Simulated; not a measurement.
GaN: a prediction, then the measurements

All numbers below come from DFT PBE, scalar-relativistic, plane waves, PAW.

Plane waves to 420 eV, a k mesh through Γ of 10×10×10 on the computed 2-atom cell and Gaussian smearing (0.02 eV); no spin polarisation.

Relaxed structure:

```cif
data_structure
_symmetry_space_group_name_H-M 'P 1'
_symmetry_Int_Tables_number 1
_cell_length_a 3.2160
_cell_length_b 3.2160
_cell_length_c 3.2160
_cell_angle_alpha 60.000
_cell_angle_beta 60.000
_cell_angle_gamma 60.000
_cell_volume 23.52
loop_
_atom_site_label
_atom_site_type_symbol
_atom_site_fract_x
_atom_site_fract_y
_atom_site_fract_z
_atom_site_occupancy
Ga1 Ga 0.25000 0.25000 0.25000 1
N1 N 0.00000 0.00000 0.00000 1
```

```json
{
  "Space group": "F-43m (No. 216)",
  "Volume per atom": "11.76 Å³",
  "Formation energy from the elements' standard states (uncorrected)": "-0.437 eV/atom",
  "Kohn–Sham band gap": "1.54 eV",
  "Orbital (Löwdin) character of the top 1 eV of the valence band": "N 2p 87 %, Ga 4p 8 %",
  "Orbital (Löwdin) character of the lowest 1 eV of the conduction band": "N 2s 36 %, Ga 4s 34 %, N 2p 20 %",
  "Electronic dielectric constant xx, yy, zz (independent particles)": "6.3, 6.3, 6.3",
  "Bader charge by site (e)": "Ga (1 in the cell) 1.54, N (1 in the cell) -1.54"
}
```

**Against measurements.**

Measured band gap of GaN: 3.17 eV (direct; 300 K; a printed reference work (textbook)). This calculation gives 1.54 eV (-1.63 eV). Kohn–Sham gaps of semilocal functionals fall short of measured ones as a rule.

The cell was found from a structure generator's guess, not taken from experiment. Löwdin shares on free-atom orbitals overweight diffuse shells in the empty bands.

Time and hardware: 3 of the runs behind this (inputs of 2 atoms) needed 3.4 to 20 s of wall time each, on one thread of Arm Neoverse V2. Among them: PBE cell relaxation, 3.4 s; PBE single point, 20 s. Launch command: `dft run input.yaml --threads 1 --pin off --max-ram 2560MiB --backend cpu --events-out ev --progress --plain --runs-dir out`. This isn't a like-for-like benchmark. The hosts were shared, so the times are rough. The program was a development build.
